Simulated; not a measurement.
# AlGaN2: gaps at several levels of theory

The task here is to estimate one member of a computed series from the others.

Computed with an electronic-structure code (DFT PBEsol, scalar-relativistic, plane waves, PAW, unless a step's input says otherwise).

That is the level of the relaxation; later steps name their own.

2 further runs of the same task are left out: 2 set aside as unsound or not needed.

**The structure to begin with**

Symmetry: Cc, No. 9, monoclinic system. The conventional cell has a = 6.289 Å, b = 10.901 Å, c = 5.095 Å, α = 90.00°, β = 90.06°, γ = 90.00°. Al (site symmetry 1) is surrounded by 4 N at 1.89 to 1.90 Å. Al (site symmetry 1) is surrounded by 4 N at 1.89 to 1.91 Å. Around Ga (site symmetry 1) lie 4 N at 1.94 to 1.95 Å. Ga (site symmetry 1) has 4 N at 1.94 to 1.96 Å as nearest neighbours. N (site symmetry 1) has 2 Al at 1.89 to 1.90 Å and 2 Ga at 1.94 Å as nearest neighbours. N (site symmetry 1) is surrounded by 3 Al at 1.90 to 1.91 Å and 1 Ga at 1.96 Å. N (site symmetry 1) is surrounded by 1 Al at 1.89 Å and 3 Ga at 1.94 to 1.95 Å. N (site symmetry 1) has 2 Al at 1.89 Å and 2 Ga at 1.95 to 1.96 Å as nearest neighbours.

Coordinates:

```xyz
16
Lattice="-0.0027 0.0000 -5.0951 3.1447 5.4504 0.0017 3.1447 -5.4504 0.0017" Properties=species:S:1:pos:R:3 pbc="T T T"
Al    1.5830   -0.9107   -0.0099
Al    3.1398   -3.6271   -0.0098
Ga    3.1501    1.8113   -0.0051
Ga    4.7065   -0.9048   -0.0040
Al    3.1384   -1.8234   -2.5574
Ga    1.5604    0.9048   -2.5532
Al    4.7263    0.9107   -2.5557
Ga    3.1487    3.6391   -2.5527
N     1.6064   -0.9255   -3.2075
N     3.1116   -3.6130   -3.1972
N     3.1723    1.7970   -3.1510
N     4.6815   -0.8906   -3.1398
N     3.1130   -1.8374   -0.6497
N     1.5381    0.8906   -0.5939
N     4.7525    0.9255   -0.6583
N     3.1737    3.6535   -0.6035
```

It is the result of an earlier relaxation at this level (volume 10.92 Å³/atom; gap on the mesh: 2.94 eV).

The first run:

The input, input.yaml:

```yaml
crystal:
  lattice:
    - [-0.00272178, 0.0, -5.0950598127]
    - [3.144742979, 5.4504327101, 0.0016756829]
    - [3.144742979, -5.4504327101, 0.0016756829]
  atoms:
    - { symbol: Al, position: [0.0020994909, 0.1681392703, 0.3352313376] }
    - { symbol: Al, position: [0.0022562282, 0.1664762979, 0.8319380402] }
    - { symbol: Ga, position: [0.0013363267, 0.6670113819, 0.3346862667] }
    - { symbol: Ga, position: [0.0012676568, 0.6653136498, 0.8313260088] }
    - { symbol: Al, position: [0.5022562282, 0.3319380402, 0.6664762979] }
    - { symbol: Ga, position: [0.5012676568, 0.3313260088, 0.1653136498] }
    - { symbol: Al, position: [0.5020994909, 0.8352313376, 0.6681392703] }
    - { symbol: Ga, position: [0.5013363267, 0.8346862667, 0.1670113819] }
    - { symbol: "N", position: [0.6296968446, 0.1707749342, 0.3405768671] }
    - { symbol: "N", position: [0.6278361518, 0.1635634583, 0.8264455297] }
    - { symbol: "N", position: [0.6187806669, 0.6695033519, 0.3398088275] }
    - { symbol: "N", position: [0.6167266342, 0.6629028812, 0.826301897] }
    - { symbol: "N", position: [0.1278361518, 0.3264455297, 0.6635634583] }
    - { symbol: "N", position: [0.1167266342, 0.326301897, 0.1629028812] }
    - { symbol: "N", position: [0.1296968446, 0.8405768671, 0.6707749342] }
    - { symbol: "N", position: [0.1187806669, 0.8398088275, 0.1695033519] }
basis:
  ecutwfc: 420
kpoints:
  mp_grid: { grid: [6, 4, 4] }
  band_path: { path: [VBM, CBM], npoints: 2 }
hamiltonian:
  xc: pbesol
scf:
  occupations: { method: gaussian, width: 0.02 }
output:
  forces: true
  stress: true
  eigenvalues: true
```

Started as:

```console
$ dft run input.yaml --threads 4 --pin off --max-ram 10240MiB --backend cpu --events-out ev --progress --plain --runs-dir out
```

Among the steps run: Band edges over the whole zone; Levels with PBEsol; The run at PBEsol on the hybrid's mesh; The run at HSE06; The run at PBEsol, spin-orbit coupling; The run at r2SCAN.

One table of the session follows, with a row left open; its other results are not shown here.

```
                      level  gap (eV)  least direct gap (eV)
                     PBEsol      2.94                   2.94
PBEsol on the hybrid's mesh      2.94                   2.94
                      HSE06      4.32                   4.32
PBEsol, spin-orbit coupling      2.94                   2.94
                     r2SCAN         ?                      ?
```

Q: Estimate the row for r2SCAN from the others.

**Answer.** gap (eV): 3.51; least direct gap (eV): 3.51. In the column «gap (eV)» it lies between PBEsol, spin-orbit coupling (2.94) and HSE06 (4.32).

Gaps are by band count over the mesh and the named points; a gap of 0 means that the bands overlap or touch.

Time and hardware: 7 timed runs behind this (inputs of 16 atoms) took 3.8 to 81 s of wall time each (median 43 s), on 4 threads of Intel Xeon 6975P-C (Granite Rapids) or Intel Xeon at 2.7 GHz. For example: PBEsol cell relaxation, 43 s. The hosts were shared with other jobs. The program was a development build.
